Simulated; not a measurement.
# TiO2 monolayer (1T): from the cell to its phonons, part 2 of 3

Aim: the vibrations of TiO2 monolayer (1T), their spectra, and whether the structure is stable.

DFT PBE, scalar-relativistic, plane waves, PAW.

So far. Step 4 (Tight relaxation): The largest force component left is 0.25 meV/Å, within the tolerances set.

## Step 5: Modes at Γ

The zone centre comes first: it holds the modes that light can see, as far as symmetry allows. The response to a homogeneous field gives the Born charges and the dielectric tensor, and its change with displacement the Raman tensors.

Input file input.yaml:

```yaml
crystal:
  lattice:
    - [2.9894192626, 0.0, 0.0]
    - [-1.4947096313, 2.588913024, 0.0]
    - [0.0, 0.0, 28.308]
  atoms:
    - { symbol: Ti, position: [0.0, 0.0, 0.3532570298] }
    - { symbol: O, position: [0.3333333333, 0.6666666667, 0.3873407215] }
    - { symbol: O, position: [0.6666666667, 0.3333333333, 0.3191733381] }
  periodic: [true, true, false]
kpoints:
  mp_grid: { grid: [12, 12, 1] }
hamiltonian:
  xc: pbe
scf:
  occupations: { method: fixed }
output:
  eigenvalues: true
phonons:
  method: dfpt
  dielectric: true
  raman: true
```

On the command line:

```bash
> dft run input.yaml --threads 8 --pin off --max-ram 14336MiB --backend cpu --events-out ev --progress --plain --runs-dir out
```

Numbers of over 12 decimals in the logs are rounded to 6 here.

Output:

```text
Warning: phonons.dielectric: true without phonons.rigid_motions: the static dielectric tensor ε⁰ will be withheld (ε∞, Z* and the rows of modes are given); for a crystal or a slab, whose only rigid motions are the translations, set phonons.rigid_motions: translations
Warning: crystal.symmetry: narrowed to the stabiliser of the run's FFT grids — unitary ops 12 → 6. A phonons.method: dfpt run fills in the rows of the dynamical matrix that it does not solve by its symmetry operations, which is exact only for operations that map its FFT grids onto themselves: filled in by any other, the frequencies could depend on the order in which like atoms are typed, or, by more than the grids' own error, on where the crystal sits among the grids' points. Excluded: 6 operations. The run can therefore solve more perturbations, solve them on more k-points, or both, and cost more. [rest of the remark cut]
[...]
Crystal: 3 atoms, lattice volume = 219.085 Å³
Basis set: ecut = 420 eV, 4187 PW (Γ), exchange–correlation on 40×40×384 points (8 copies of the dense FFT grid, shifted against one another)
Bands: 16, of which v1, the nominal top of the filled ones, is band 12 counted from 1 (11 counted from 0)
Symmetry: 12 space group operations
k-points: 43 of 144 (irreducible under 2 space group operations, time reversal used)
[...]
SCF iter   1: F=—  HF=-3638.318531 eV  |F-HF|=—  |Δ(HF+E_count)|=         —  Δρ=2.17e-3  dr2=3.85e-3  ethr=1.77e-3  ⟨swp⟩=6.3  Hψ=4175  notcnv=0  defer=64
[...]
SCF iter   9: F=-3638.318387 eV  HF=-3638.318387 eV  |F-HF|=5.55e-11  |Δ(HF+E_count)|=  1.98e-10  Δρ=1.84e-7  dr2=3.42e-11  ethr=1.00e-12  ⟨swp⟩=17.1  Hψ=7107  notcnv=0
SCF 1 converged in 9 iterations: F = -3638.318387 eV  dr2 = 3.42e-11
[...]
DFPT response loops at Γ: preconditioner auto → none (the input reference at scf.mixing.eps_inf says where Resta's filter doesn't serve); β = 0.50; Broyden in place of MSR1
── the response to a field inside a basis, on 18×18×2 k-points: an SCF that follows is theirs, and a resumed run solves both again ──
Bands: 13, of which v1, the nominal top of the filled ones, is band 12 counted from 1 (11 counted from 0)
k-points: 171 of 648 (irreducible under 2 space group operations, time reversal used)
[...]
Eigensolver: Dense (171 Hₖ)
SCF iter   1: F=—  HF=-3638.319089 eV  |F-HF|=—  |Δ(HF+E_count)|=         —  Δρ=1.78e-4  dr2=1.38e-5  ethr=1.00e-1
[...]
SCF iter   6: F=-3638.319092 eV  HF=-3638.319092 eV  |F-HF|=1.09e-11  |Δ(HF+E_count)|=   4.07e-9  Δρ=1.37e-7  dr2=2.15e-11  ethr=1.57e-11
SCF 1 converged in 6 iterations: F = -3638.319092 eV  dr2 = 2.15e-11
[...]
SCF converged after 9 iterations
Free energy (F): -3638.318387 eV
[...]
Internal energy: -3638.318387 eV  (E = F + TS)
E sigma→0 (E₀):  -3638.318387 eV
Fermi energy:    -8.307687 eV
[...]
--- Band table (eV; the first three rows and the last of 43) ---
  k-point 0: bands = [... 8 lower, -11.9082, -8.9351, -8.4712, -8.4712, -5.5804, -5.5804, -3.8743, -1.3977]
  k-point 1: bands = [... 8 lower, -11.8277, -8.8789, -8.7338, -8.6256, -5.4807, -5.4140, -3.9013, -1.6472]
  k-point 2: bands = [... 8 lower, -11.5624, -9.6225, -8.9632, -8.4798, -5.3112, -5.0555, -3.9935, -2.0954]
  k-point 42: bands = [... 8 lower, -10.7830, -10.0706, -9.9237, -8.8174, -5.0955, -4.4874, -4.3766, -2.0475]
--- Phonons (Γ-DFPT): 6 representative perturbations + reference, on 43 of 144 k-points (Σ response iterations 29) ---
  ASR residual: 2.272e-4 → 0.000e0 eV/Å²; symmetrization residual: 1.473e-5 eV/Å²
  The last average, over the group as it would stand without the narrowing to the FFT grids, took up to 3.588e-6 eV/Å² of the zone centre's force constants
  ASR residual per site (eV/Å²): 6.95e-5 2.23e-4 2.27e-4
  Γ frequencies (cm⁻¹): 0.00 0.00 0.00 113.24 113.24 480.22 480.22 576.97 617.41
  ε∞ (high-frequency dielectric tensor):
        2.005440     0.000000     0.000000
        0.000000     2.005440     0.000000
        0.000000     0.000000     1.106299
  α∞ (the layer's polarisability for a field applied outside it; Å, Gaussian; ε∞ is over the cell's 28.308 Å):
        2.264934     0.000000     0.000000
        0.000000     2.264934     0.000000
        0.000000     0.000000     0.239457
  ε⁰ (static dielectric tensor): not given — the deck does not say what the cell's rigid motions are, and on a molecule in a box or a wire the rigid rotations would enter the sum over the modes at Γ. For a crystal or a slab, whose only rigid motions are the translations, set phonons.rigid_motions: translations.
  Born effective charges Z* (e; rows j = field, columns β = displacement):
    site 0:
         7.03189    0.00000   -0.00000
        -0.00000    7.03189    0.00000
         0.00000    0.00000    0.69794
    site 1:
        -3.51594    0.00000    0.00000
         0.00000   -3.51594   -0.00000
        -0.00000   -0.00000   -0.34897
    site 2:
        -3.51594   -0.00000    0.00000
         0.00000   -3.51594   -0.00000
         0.00000   -0.00000   -0.34897
  Z* charge neutrality: 1.768e-3 e pre-enforcement
  solved inside a basis spanned on kpoints, on 18×18×2 k-points: ε∞ is read to err by 4.7e-3, Z* by 2.5e-2 e (field_mesh: kpoints solves on kpoints); Z* is corrected for what the basis lacks
  Raman tensors (in the event stream and the table raman_tensors.tsv): an entry may err by 1.0e-1 Å², one of the second-order susceptibility by 3.3e-21 pm/V (basis, points and sum rule); their sum over the sites missed zero by 1.776e-15 Å² ahead of its enforcement
  optical modes at Γ without the LO–TO term, one row a degenerate level:
      ω (cm⁻¹)  modes    IR ((D/Å)²/amu)  static Raman (Å⁴/amu)  depolarisation
        113.24      2           118.9689                 0.0000               —
        480.22      2             0.0000               205.2209           0.750
        576.97      1             0.0000                85.6685           0.098
        617.41      1             0.5860                 0.0000               —
```

The job ended after 2.2 min (8 threads of Arm Neoverse V2, shared host; peak memory 2.8 GiB; 17 min of CPU time).

The column dr2 measures how far the density is from self-consistency, as an energy; F and HF (Harris–Foulkes) agree once it is small.

This step gave:

```
sum-rule residual before enforcement                    : 2.27e-4 eV/Å²
miss of the charge sum rule                             : 0.001768 e
estimated error of the dielectric tensor                : 0.004736
estimated error of the Born charges                     : 0.02503 e
point group                                             : -3m
highest optical mode at the zone centre (no LO-TO term) : 617.4 cm⁻¹
lowest optical zone-centre mode                         : 113.2 cm⁻¹
largest Born charge (third of the trace)                : 4.921 e
```

Without the LO-TO term. Patterns of degenerate modes are one choice out of their space. Modes at Γ, with each element's share of the kinetic energy:

| mode | frequency (cm⁻¹) | symmetry | Ti % | O % |
| --- | --- | --- | --- | --- |
| 1 | 0.0 | acoustic | 60 | 40 |
| 2 | 0.0 | acoustic | 60 | 40 |
| 3 | 0.0 | acoustic | 60 | 40 |
| 4 | 113.2 | Eu | 40 | 60 |
| 5 | 113.2 | Eu | 40 | 60 |
| 6 | 480.2 | Eg | 0 | 100 |
| 7 | 480.2 | Eg | 0 | 100 |
| 8 | 577.0 | A1g | 0 | 100 |
| 9 | 617.4 | A2u | 40 | 60 |

Displacements in mode 5 (113.2 cm⁻¹), the largest set to 1:
```
Ti1  0.00  0.67  0.00
O2   0.00 -1.00  0.00
O3   0.00 -1.00  0.00
```

Displacements in mode 9 (617.4 cm⁻¹), the largest set to 1:
```
Ti1  0.00  0.00  0.67
O2   0.00  0.00 -1.00
O3   0.00  0.00 -1.00
```

High-frequency dielectric tensor, averaged over the cell of height 28.3 Å or as lengthened by the program, vacuum included. Tensor:

|  | x | y | z |
| --- | --- | --- | --- |
| x | 2.005 | 0 | 0 |
| y | 0 | 2.005 | 0 |
| z | 0 | 0 | 1.106 |

Born charge (rows field, columns displacement) (e), principal values of the symmetric part by kind of site:

| atom | atoms with these values | low | middle | high | mean |
| --- | --- | --- | --- | --- | --- |
| Ti1 | 1 | 0.70 | 7.03 | 7.03 | 4.92 |
| O2 | 2 | -3.52 | -3.52 | -0.35 | -2.46 |

In full for Ti1:

```
7.03 0.00 0.00
0.00 7.03 0.00
0.00 0.00 0.70
```

Transverse modes. Lines of the infrared spectrum (strongest = 100):

| position (cm⁻¹) | label | relative intensity |
| --- | --- | --- |
| 113 | Eu | 100 |
| 480 | Eg | 0.0 |
| 577 | A1g | 0.0 |
| 617 | A2u | 0.5 |

Activity x (w_L - w)^4 (n + 1)/w, 532 nm, 300 K. Lines of the Raman spectrum (strongest = 100):

| position (cm⁻¹) | label | relative intensity |
| --- | --- | --- |
| 113 | Eu | 0.0 |
| 480 | Eg | 100 |
| 577 | A1g | 33 |
| 617 | A2u | 0.0 |

Before it was imposed, the acoustic sum rule was missed by 2.3e-4 eV/Å² and the charge sum rule by 0.0018 e. Small misses are needed for a sound result but don't prove that mesh and cutoff are converged. The lowest optical mode is real, 113 cm⁻¹.

## Step 6: The dispersion

Stability and thermal properties need the whole zone. Linear response on a 6×6×1 q mesh gives force constants as far as a supercell of that size would, and the tensors from the zone-centre run are typed in so that the long-range dipole term is interpolated apart.

input.yaml, the sections that differ from step 5:

```yaml
phonons:
  method: dfpt
  qmesh: [6, 6, 1]
  temperatures: { t_max: 1000, t_step: 50 }
  qpath:
    path:
      - [0.0, 0.0, 0.0]
      - [0.5, 0.0, 0.0]
      - [0.33333333, 0.33333333, 0.0]
      - [0.0, 0.0, 0.0]
    npoints: 10
  isolated: true
  non_analytic_term:
    high_frequency_dielectric_tensor: [[2.0054, 0.0, 0.0], [0.0, 2.0054, 0.0], [0.0, 0.0, 1.1063]]
    born_effective_charges:
      - { species: Ti, tensor: [[7.0319, 0.0, 0.0], [0.0, 7.0319, 0.0], [0.0, 0.0, 0.6979]] }
      - { species: O, tensor: [[-3.5159, 0.0, 0.0], [0.0, -3.5159, 0.0], [0.0, 0.0, -0.349]] }
      - { species: O, tensor: [[-3.5159, 0.0, 0.0], [0.0, -3.5159, 0.0], [0.0, 0.0, -0.349]] }
    source: "zone-centre run at this cell"
# crystal, kpoints, hamiltonian, scf, output: as in step 5
```

Output:

```text
Warning: phonons: the dynamical matrix that this run interpolates holds no multipole term above the dipole-dipole one, and a site of this crystal is no centre of inversion, so its interpolated transverse optical and acoustic branches and sound speeds can stay off near Gamma, and the density of states and the thermodynamics with them. What a run solves at a wave vector of phonons.qpoints, Gamma apart, where the deck admits one, is free of this, and under fd what a larger phonons.supercell samples
[...]
Crystal: 3 atoms, lattice volume = 219.085 Å³
Basis set: ecut = 420 eV, 4187 PW (Γ), exchange–correlation on 40×40×384 points (8 copies of the dense FFT grid, shifted against one another)
Bands: 16, of which v1, the nominal top of the filled ones, is band 12 counted from 1 (11 counted from 0)
Symmetry: 12 space group operations
k-points: 19 of 144 (irreducible under 6 space group operations, time reversal used)
[...]
SCF iter   1: F=—  HF=-3638.318509 eV  |F-HF|=—  |Δ(HF+E_count)|=         —  Δρ=2.18e-3  dr2=4.00e-3  ethr=1.77e-3  ⟨swp⟩=6.1  Hψ=1809  notcnv=0  defer=31
[...]
SCF iter  10: F=-3638.318387 eV  HF=-3638.318387 eV  |F-HF|=3.64e-11  |Δ(HF+E_count)|=  5.46e-11  Δρ=2.49e-8  dr2=1.07e-12  ethr=1.00e-12  ⟨swp⟩=16.5  Hψ=2559  notcnv=0
SCF 1 converged in 10 iterations: F = -3638.318387 eV  dr2 = 1.07e-12
[...]
NSCF: frozen V_eff on 19 k-points
[...]
DFPT response loops at q = (0, 0, 0) (fractional): preconditioner auto → none (the input reference at scf.mixing.eps_inf says where Resta's filter doesn't serve); β = 0.50; Broyden in place of MSR1
[...]
SCF converged after 10 iterations
Free energy (F): -3638.318387 eV
[...]
Internal energy: -3638.318387 eV  (E = F + TS)
E sigma→0 (E₀):  -3638.318387 eV
Fermi energy:    -8.307678 eV
[...]
--- Band table (eV; the first three rows and the last of 19) ---
  k-point 0: bands = [... 8 lower, -11.9082, -8.9351, -8.4712, -8.4712, -5.5804, -5.5804, -3.8743, -1.3977]
  k-point 1: bands = [... 8 lower, -11.8277, -8.8789, -8.7338, -8.6256, -5.4807, -5.4140, -3.9013, -1.6472]
  k-point 2: bands = [... 8 lower, -11.5624, -9.6225, -8.9632, -8.4798, -5.3112, -5.0555, -3.9935, -2.0954]
  k-point 18: bands = [... 8 lower, -11.0600, -9.7211, -9.7211, -9.3598, -5.3714, -4.3059, -4.3059, -2.0043]
--- Phonons (Γ-DFPT): 6 representative perturbations + reference (Σ response iterations 32) ---
  ASR residual: 2.921e-5 → 0.000e0 eV/Å²; symmetrization residual: 6.528e-6 eV/Å²
[...]
ASR residual per site (eV/Å²): 2.14e-5 2.88e-5 2.92e-5
  Γ frequencies (cm⁻¹): 0.00 0.00 0.00 113.24 113.24 480.22 480.22 576.97 617.41
--- Phonons (arbitrary-q DFPT): 7 irreducible q on the 6×6×1 mesh ---
  q = [0.0000, 0.0000, 0.0000] (star 1, of the zone-centre solve; hermiticity 4.86e-7, symmetrization 4.13e-13, taken by the last average 1.22e-8): -0.00 -0.00 -0.00 113.24 113.24 480.22 480.22 576.97 617.41
  q = [0.0000, 0.1667, 0.0000] (star 6, 9 solved perturbations on 78 of 144 k-point pairs; hermiticity 4.44e-7, symmetrization 1.99e-9, taken by the last average 1.05e-7): 33.82 68.32 188.96 196.35 448.87 465.42 560.00 568.09 672.39
[...]
q = [0.1667, 0.1667, 0.0000] (star 6, 6 solved perturbations in 666 linear systems a pass and spin channel, the states on 144 of 144 k-point pairs; hermiticity 2.26e-7, symmetrization 7.01e-11, taken by the last average 4.18e-8): 37.55 103.79 280.18 297.48 383.26 452.36 538.71 551.71 665.74
[...]
sum rule: each row above includes the acoustic sum rule's correction from the zone centre's row sums; it moved no ω² by more than (0.70 cm⁻¹)²
  mesh force constants: q→R imaginary residual 1.54e-18; ASR residual 2.921e-5 → 0.000e0 eV/Å²; symmetrization residual 7.303e-15 eV/Å²
  interpolated dispersion: 31 rows × 9 modes
  density of states and harmonic sums: on the 24×24×1 q-mesh, interpolated from the force constants of a 6×6×1 supercell (with the dipole–dipole term of supplied tensors)
  largest difference from the sums on the solved wave vectors: F 7.56e-4 eV, S 1.79e-6 and C_V 1.26e-6 eV/K
  zero-point energy: 0.203421 eV/cell   skipped modes (ω ≤ 0): 40, of them read as no rigid motion or as one in doubt: 37 (6.285e-1 modes/cell left out, lowest -131.08 cm⁻¹)   left out of the sums: 7.04e-2 of the cell's modes: C_V's classical limit lies that fraction below 3 k_B per atom; for a crystal, a wire or a layer, F and S can be off by more, and a phonons.interpolated_qmesh denser along its periods is the remedy for the sampling
```

Elapsed: 2.6 min, on 8 threads; peak memory 1.5 GiB.

Numbers from this step:

- sum-rule residual before enforcement: 2.92e-5 eV/Å²
- lowest frequency on the path: -131.1 cm⁻¹
- highest frequency on the path or at a solved wavevector: 683.7 cm⁻¹
- lowest mode on the q mesh (acoustic modes at Γ apart): -131.1 cm⁻¹

Frequencies (cm⁻¹) solved at each irreducible wavevector; negative means imaginary. Frequencies by wavevector, by row:

| q in reciprocal lattice units | star | mode 1 | mode 2 | mode 3 | mode 4 | mode 5 | mode 6 | mode 7 | mode 8 | mode 9 |
| --- | --- | --- | --- | --- | --- | --- | --- | --- | --- | --- |
| 0 0 0 | 1 | 0 | 0 | 0 | 113.2 | 113.2 | 480.2 | 480.2 | 577 | 617.4 |
| 0 0.1667 0 | 6 | 33.8 | 68.3 | 189 | 196.3 | 448.9 | 465.4 | 560 | 568.1 | 672.4 |
| 0 0.3333 0 | 6 | 45.5 | 70.3 | 255.8 | 306.4 | 421.3 | 432.1 | 515.9 | 556.6 | 665.9 |
| 0 -0.5 0 | 3 | -115 | -19.9 | 245.2 | 380 | 389.2 | 451.8 | 501.3 | 577.1 | 635.5 |
| 0.1667 0.1667 0 | 6 | 37.5 | 103.8 | 280.2 | 297.5 | 383.3 | 452.4 | 538.7 | 551.7 | 665.7 |
| 0.1667 0.3333 0 | 12 | -106.4 | 172.8 | 276.8 | 353.4 | 384.9 | 470.6 | 508.3 | 549.3 | 634.7 |
| 0.3333 0.3333 0 | 2 | -131.1 | 286.5 | 286.5 | 318.6 | 438.7 | 438.7 | 522.2 | 522.2 | 618.2 |

Interpolated from a 6×6×1 q mesh, with the LO-TO term (at Γ the limit along the path; where Γ stands inside the path, tables give the limit on arrival). Phonon branches along the path, in cm⁻¹:

| point | branch 1 | branch 2 | branch 3 | branch 4 | branch 5 | branch 6 | branch 7 | branch 8 | branch 9 |
| --- | --- | --- | --- | --- | --- | --- | --- | --- | --- |
| Γ | 0 | 0 | 0 | 113 | 113 | 480 | 480 | 577 | 617 |
| halfway | 58 | 61 | 249 | 259 | 414 | 452 | 533 | 558 | 684 |
| M | -115 | -20 | 245 | 380 | 389 | 452 | 501 | 577 | 636 |
| halfway | -121 | 185 | 264 | 367 | 386 | 489 | 491 | 551 | 628 |
| K | -131 | 286 | 286 | 319 | 439 | 439 | 522 | 522 | 618 |
| halfway | 38 | 104 | 280 | 298 | 383 | 452 | 539 | 552 | 666 |
| Γ | 0 | 0 | 0 | 113 | 113 | 480 | 480 | 577 | 617 |

The phonon branches as a text plot (rows in cm⁻¹):

```
    667 |     **********                          *********
    633 |*  **          **************************         **   *
    599 | ****                                             *****
    565 |***************************                *************
    531 |         ****              ******************
    497 |***          ****************                          *
    463 | **********      *********  ****  *********************
    429 |       **********              ***           *****
    395 |                 **************   ****     **
    361 |               ****      ****         *****
    327 |             **              **************
    293 |           **               ********     ****
    259 |         ******************* ***  **         ***
    225 |       **                  **       **
    191 |     **                   *                     **
    157 |   **                    *            ***         **
    124 |*****                  **                **         ****
     90 |           **         *                    *******
     56 | **************                              ***  *****
     22 | ******        ****  *                     **   *******
    -12 |*                  **                                  *
    -46 |               **                        **
    -80 |                                      ***
   -114 |                 *********************
         Γ                   M           K                      Γ
```

Tetrahedra on a 24×24×1 mesh, mean over bins of 10 cm-1. Interpolated from a 6×6×1 q mesh. Phonon density of states against wavenumber; read off at these points:

| wavenumber (cm⁻¹) | phonon density of states (1/cm⁻¹/cell) |
| --- | --- |
| -135 | 5.5e-4 |
| -115 | 0.0136 |
| -95 | 0.00594 |
| -65 | 0.00305 |
| -45 | 0.00236 |
| -25 | 0.00158 |
| -5 | 0.00184 |
| 25 | 0.00701 |
| 45 | 0.0169 |
| 65 | 0.0113 |
| 85 | 0.00915 |
| 105 | 0.00584 |
| 135 | 0.00571 |
| 155 | 0.00546 |
| 175 | 0.00524 |
| 195 | 0.0053 |
| 215 | 0.00551 |
| 245 | 0.0170 |
| 265 | 0.0185 |
| 285 | 0.0129 |
| 305 | 0.0111 |
| 335 | 0.0117 |
| 355 | 0.00864 |
| 375 | 0.0143 |
| 385 | 0.0221 |
| 395 | 0.0201 |
| 415 | 0.0132 |
| 445 | 0.0180 |
| 455 | 0.0376 |
| 465 | 0.0288 |
| 485 | 0.00371 |
| 505 | 0.0223 |
| 515 | 0.0237 |
| 525 | 0.0183 |
| 555 | 0.0469 |
| 575 | 0.0086 |
| 595 | 0.00267 |
| 615 | 0.00323 |
| 635 | 0.0213 |
| 645 | 0.0156 |
| 665 | 0.012 |
| 685 | 0.00444 |

(Part 2 of 3 ends here.)

[Logs are printed without paths, hosts, clocks, repeated set-up lines and the standing remarks that a program may print on its own settings, such as how far it seeks lower states.]

[Hosts, paths, dates, database ids (printed as entryN), source tags and the programs' standing remarks are cut or masked in the printed files.]
